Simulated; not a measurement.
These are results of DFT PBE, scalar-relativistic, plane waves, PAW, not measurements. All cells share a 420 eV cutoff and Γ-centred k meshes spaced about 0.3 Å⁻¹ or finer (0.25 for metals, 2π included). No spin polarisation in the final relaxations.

These are static total energies at zero pressure. All come from trial cells, and lower structures may exist.

Question: These unrelaxed guesses for MgSi4N2 are each relaxed within their symmetry. Order them by the energy at which they end, lowest first.
A.

```
Mg Si N
1.0
    -2.65992    2.76223    3.61749
     2.65992   -2.76223    3.61749
     2.65992    2.76223   -3.61749
Mg Si N
1 4 2
Direct
  0.00000 0.00000 0.00000
  0.48402 0.67618 0.80784
  0.51598 0.32382 0.19216
  0.86835 0.67618 0.19216
  0.13165 0.32382 0.80784
  0.84294 0.50000 0.34294
  0.15706 0.50000 0.65706
```

B.

```
Mg Si N
1.0
    -2.99382    2.99382    2.61322
     2.99382   -2.99382    2.61322
     2.99382    2.99382   -2.61322
Mg Si N
1 4 2
Direct
  0.00000 0.00000 0.00000
  0.27381 0.50000 0.77381
  0.50000 0.27381 0.77381
  0.50000 0.72619 0.22619
  0.72619 0.50000 0.22619
  0.75000 0.25000 0.50000
  0.25000 0.75000 0.50000
```

Answer: A (ends in Immm, 0 meV/atom), B (ends in I4/mmm, 224 meV/atom).

With atoms moved at random, Immm came back. Without a clear test, and held by symmetry: I4/mmm. Some structure types and database cells were kept out of the candidates from the start, so a known form may be missing.

Cost: 4 of the runs behind this (PBE cell relaxation; inputs of 7 atoms) took 16 s to 2.4 min of wall time each, on one thread of Arm Neoverse V1. Launch command: `dft run input.yaml --threads 1 --pin off --max-ram 2560MiB --backend cpu --events-out ev --progress --plain --runs-dir out`. The hosts were shared, so the times are rough. The program was a development build.
